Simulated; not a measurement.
**RaS (CsCl type): a single-point run**

Wanted: a converged single-point run for RaS (CsCl type), and a check of what comes out. The structure is shown as the input types it.

Program: an electronic-structure code. Level of theory: Kohn-Sham DFT, with the functional, basis and potentials that each input names (as first typed). These are calculated values, not measurements.

2 further runs of the same task are left out: 2 that didn't finish.

## 1. Starting point

The structure is cubic, space group Pm-3m (No. 221). The conventional cell has a = 3.946 Å, b = 3.946 Å, c = 3.946 Å, α = 90.00°, β = 90.00°, γ = 90.00°. Ra (site symmetry m-3m) is surrounded by 8 S at 3.42 Å. Around S (site symmetry m-3m) lie 8 Ra at 3.42 Å.

As a file:

```
CELL_PARAMETERS angstrom
3.94609 0.00000 0.00000
0.00000 3.94609 0.00000
0.00000 0.00000 3.94609
ATOMIC_POSITIONS crystal
Ra 0.00000 0.00000 0.00000
S 0.50000 0.50000 0.50000
```

## 2. The run

Contents of input.yaml:

```yaml
crystal:
  lattice:
    - [3.9460871057, 0.0, 0.0]
    - [0.0, 3.9460871057, 0.0]
    - [0.0, 0.0, 3.9460871057]
  atoms:
    - { symbol: Ra, position: [0.0, 0.0, 0.0] }
    - { symbol: S, position: [0.5, 0.5, 0.5] }
basis:
  ecutwfc: 600
  ecutrho_ratio: 5
kpoints:
  mp_grid: { grid: [6, 6, 6] }
hamiltonian:
  xc: pbe
  hubbard: { sites: [{ species: Ra, l: p, u_eff: 40.0 }] }
scf:
  occupations: { method: gaussian, width: 0.05 }
  max_iter: 50
output:
  forces: true
  stress: true
```

Run with:

```bash
dft run input.yaml --threads 2 --pin off --max-ram 3072MiB --backend cpu --events-out ev --progress --plain --runs-dir out
```

Standard output, shortened:

```text
Warning: RAYON_NUM_THREADS=2 ignored (pool sized by the plan → 2); use --threads N
Ra: projections on atomic orbitals take those of the free atom [Xe 4f14] 5d10 6s2 6p6 7s2, of charge +0.00 (hamiltonian.pseudopotentials.projection_atoms); the dataset's partial waves leave at most 7.9e-6 of an orbital's norm unspanned inside its sphere
Ra: the file doesn't list 7p, so it is added from the neutral free atom; the dataset's partial waves leave at most 7.9e-6 of an orbital's norm unspanned inside its sphere
S: projections on atomic orbitals take those of the free atom [Ne] 3s2 3p4, of charge +0.00 (hamiltonian.pseudopotentials.projection_atoms); the dataset's partial waves leave at most 1.6e-7 of an orbital's norm unspanned inside its sphere
[...]
Pseudopotentials: kind: paw
Pseudopotential: Ra, paw, valence charge 20, recommended cutoff 540 eV (normal), Ra.paw
Pseudopotential: S, paw, valence charge 6, recommended cutoff 420 eV (normal), S.paw
Functional definition: PBE
[...]
Crystal: 2 atoms, lattice volume = 61.447 Å³
Basis set: ecut = 600 eV, 2103 PW (Γ), exchange–correlation on 72×72×72 points (8 copies of the dense FFT grid, shifted against one another)
Bands: 17, of which v1, the nominal top of the filled ones, is band 13 counted from 1 (12 counted from 0)
Symmetry: 48 space group operations
Space group: Pm-3m (ITA 221), of the structure as read, at distance tolerance 3.9e-5 Å
k-points: 20 of 216
[...]
SCF iter   1: F=—  HF=-16254.271897 eV  |F-HF|=—  |Δ(HF+E_count)|=         —  Δρ=2.29e-2  dr2=5.51e-1  ethr=2.21e-3  ⟨swp⟩=1.0  Hψ=2937  notcnv=0
[...]
SCF iter   7: F=-16254.368357 eV  HF=-16254.368357 eV  |F-HF|=1.04e-9  |Δ(HF+E_count)|=   7.28e-8  Δρ=7.20e-6  dr2=1.95e-8  ethr=3.85e-10  ⟨swp⟩=6.6  Hψ=1453  notcnv=0
[...]
SCF converged after 7 iterations
Free energy (F): -16254.368357 eV
[...]
E sigma→0 (E₀):  -16254.368357 eV
Fermi energy:    11.001855 eV
[...]
--- Forces (eV/Å), atoms counted from 1 ---
  atom   1  Ra    -0.00000000    -0.00000000     0.00000000
  atom   2  S      0.00000000     0.00000000     0.00000000
[...]
--- Stress (GPa, compression-positive) ---
       10.560945      -0.000000       0.000000
       -0.000000      10.560945       0.000000
        0.000000       0.000000      10.560945
  P = ⅓ Tr σ = 10.5609 GPa (105.609 kbar)
Occupation matrices written to <dir>
```

It took 2.3 s on 2 threads of Arm Neoverse V1, shared host; peak memory 0.45 GiB.

## 3. Can this be trusted?

This run ends as converged. Convergence says nothing about whether the input makes sense.

Look at the input: hamiltonian.hubbard.sites is [{species: Ra, l: p, u_eff: 40.0}]. The Hubbard parameter is far from any physical value.

To check: delete hamiltonian.hubbard.sites.

## 4. Second run, to compare

Level of this run: DFT PBE, scalar-relativistic, plane waves, PAW.

Besides the cure, the input differs in scf.max_iter, output requests.

Edit input.yaml of step 2 so:

```diff
@@ -15,6 +15,4 @@
   xc: pbe
-  hubbard: { sites: [{ species: Ra, l: p, u_eff: 40.0 }] }
 scf:
   occupations: { method: gaussian, width: 0.05 }
-  max_iter: 50
 output:
@@ -22 +20,2 @@
   stress: true
+  eigenvalues: true
```

Run with:

```bash
dft run input.yaml --threads 2 --pin off --max-ram 3072MiB --backend cpu --events-out ev --progress --plain --runs-dir out
```

From the output:

```text
[...]
Basis set: ecut = 600 eV, 2103 PW (Γ), exchange–correlation on 72×72×72 points (8 copies of the dense FFT grid, shifted against one another)
[...]
k-points: 20 of 216
[...]
SCF iter   1: F=—  HF=-16263.938342 eV  |F-HF|=—  |Δ(HF+E_count)|=         —  Δρ=2.46e-2  dr2=5.39e-1  ethr=3.10e-3  ⟨swp⟩=7.5  Hψ=2169  notcnv=0
preconditioner: auto → Resta (q_TF=auto, 2.364 Å⁻¹)  ε∞=3.4  [insulator: Δε(μ)=1.387 eV  Ē_g=11.379 eV  σ=0.050 eV  W_gap=1.00  n_scr=18 (ndim 8)  ℏωp=17.7 eV  f_vac=0.000  D(μ)=0.00/eV (n_scr^D=0)  ε∞_Penn≈3.4]
SCF iter   2: F=—  HF=-16263.812044 eV  |F-HF|=—  |Δ(HF+E_count)|=   1.26e-1  Δρ=1.14e-2  dr2=9.93e-2  ethr=2.07e-3  ⟨swp⟩=3.1  Hψ=651  notcnv=0
[...]
SCF iter   6: F=—  HF=-16263.811190 eV  |F-HF|=—  |Δ(HF+E_count)|=   3.75e-5  Δρ=2.83e-5  dr2=3.73e-7  ethr=4.98e-8  ⟨swp⟩=2.4  Hψ=534  notcnv=0
SCF iter   7: F=-16263.811190 eV  HF=-16263.811190 eV  |F-HF|=3.01e-9  |Δ(HF+E_count)|=   2.33e-7  Δρ=2.98e-6  dr2=3.69e-9  ethr=3.85e-10  ⟨swp⟩=7.6  Hψ=2032  notcnv=0
[...]
SCF converged after 7 iterations
Free energy (F): -16263.811190 eV
[...]
E sigma→0 (E₀):  -16263.811190 eV
Fermi energy:    10.429212 eV
[...]
  P = ⅓ Tr σ = 0.0000 GPa (0.000 kbar)
[...]
```

It took 1.7 s on 2 threads of Arm Neoverse V1, shared host; peak memory 0.43 GiB.

| run | ending | energy change | pressure (GPa) | gap (eV) | force (eV/Å) | cycles | time |
| --- | --- | --- | --- | --- | --- | --- | --- |
| first try | converged | +4.72 eV/atom (U changed: no physical gain or loss) | 10.6 | 0.48 | 0.00 | 7 | 2.3 s |
| second try | converged | 0 | 0.0 | 1.93 | 0.00 | 7 | 1.7 s |

## 5. Summary of results

| quantity | value |
| --- | --- |
| first try | converged, 7 SCF cycles |
| fault in the input | unphysical U |
| second try | converged, 7 SCF cycles |
| energy (zero set by the potentials) | -16263.8112 eV |
| pressure | 0.00 GPa |
| gap on the mesh | 1.93 eV |
| largest force | 0.000 eV/Å |

**Reading.** Both runs converge, but their results differ; on mending, the pressure goes from 10.6 to 0.0 GPa, the gap on the mesh goes from 0.48 to 1.93 eV. Only the second answers the question as it was meant. The gap of the reference lacks spin-orbit coupling, though the cell holds Ra.
